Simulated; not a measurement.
The calculation used an electronic-structure code, DFT PBE, scalar-relativistic, plane waves, PAW, and for the lanthanide a 4f-in-core norm-conserving potential. All cells share a 690 eV cutoff and Γ-centred k meshes spaced at most about 0.3 Å⁻¹ (about 0.25 or finer for metals, 2π included). No spin polarisation.

Each guess is relaxed in cell and atoms at zero pressure, on a coarse mesh first where it starts far from rest and then on a converged one. The steps can't lower the symmetry of the start, but it can rise. Energies are static (0 K, no zero-point motion).

Two unrelaxed guesses for HoO₃:

A.

Space group Fm-3m (No. 225). a = 5.806 Å, b = 5.806 Å, c = 5.806 Å, α = 90.00°, β = 90.00°, γ = 90.00°
```csv
atom,site,symmetry,x,y,z
Ho,4a,m-3m,0.0000,0.0000,0.0000
O,8c,-43m,0.2500,0.7500,0.7500
O,4b,m-3m,0.5000,0.0000,0.0000
```

B.

Space group P-3m1 (No. 164). a = 3.671 Å, b = 3.671 Å, c = 4.048 Å, α = 90.00°, β = 90.00°, γ = 120.00°
```tsv
atom	site	symmetry	x	y	z
Ho	1b	-3m.	0.0000	0.0000	0.5000
O	2d	3m.	0.3333	0.6667	0.6100
O	1a	-3m.	0.0000	0.0000	0.0000
```

Question: Do they relax into the same structure? If not, which is lower?

Answer: No. B ends lower, by 21 meV/atom. A: Fm-3m at 12.2 Å³/atom → Fm-3m (BiF3 (D0_3) type) at 10.6 Å³/atom; B: P-3m1 at 11.8 Å³/atom → P-3m1 at 13.6 Å³/atom. Counting O atoms around Ho (those within 1.25 times the shortest such distance or 1.15 times the sum of covalent radii, 1.27 where that leaves under three; a plus sign parts nearer from farther groups), the end of A has Ho 8+6 and the end of B has Ho 8. End of A. Conventional cell: a = 5.529 Å. Around Ho lie 8 O at 2.39 Å and 6 O at 2.76 Å; around O on a site of symmetry -43m lie 4 Ho at 2.39 Å, 4 O at 2.39 Å and 6 O at 2.76 Å; O on a site of symmetry m-3m is surrounded by 8 O at 2.39 Å and 6 Ho at 2.76 Å. End of B. Conventional cell: a = 3.740 Å, c = 4.503 Å. Ho is surrounded by 8 O at 2.25–2.31 Å; O on a site of symmetry 3m has 3 Ho at 2.31 Å and 6 O at 2.59–2.71 Å; around O on a site of symmetry -3m lie 2 Ho at 2.25 Å and 6 O at 2.59 Å.

Ends held by symmetry can be saddle points. Neither end is the lowest form computed: that has space group P-6m2 (No. 187) and lies 274 meV/atom below the better end. For metals, differences of a few meV/atom aren't resolved. In P-3m1, Fm-3m an odd number of valence electrons (the lanthanide is held trivalent, its 4f shell in the core) allows no gap without spin; another valence of the lanthanide, a larger cell or a magnetic state could open one. A magnetic state wasn't ruled out in cells without spin, among them P-3m1, Fm-3m. Some types were kept out of the candidates beforehand, so the set may lack a known form.

The lanthanide is trivalent by construction, without f bands, f moments or other valences.
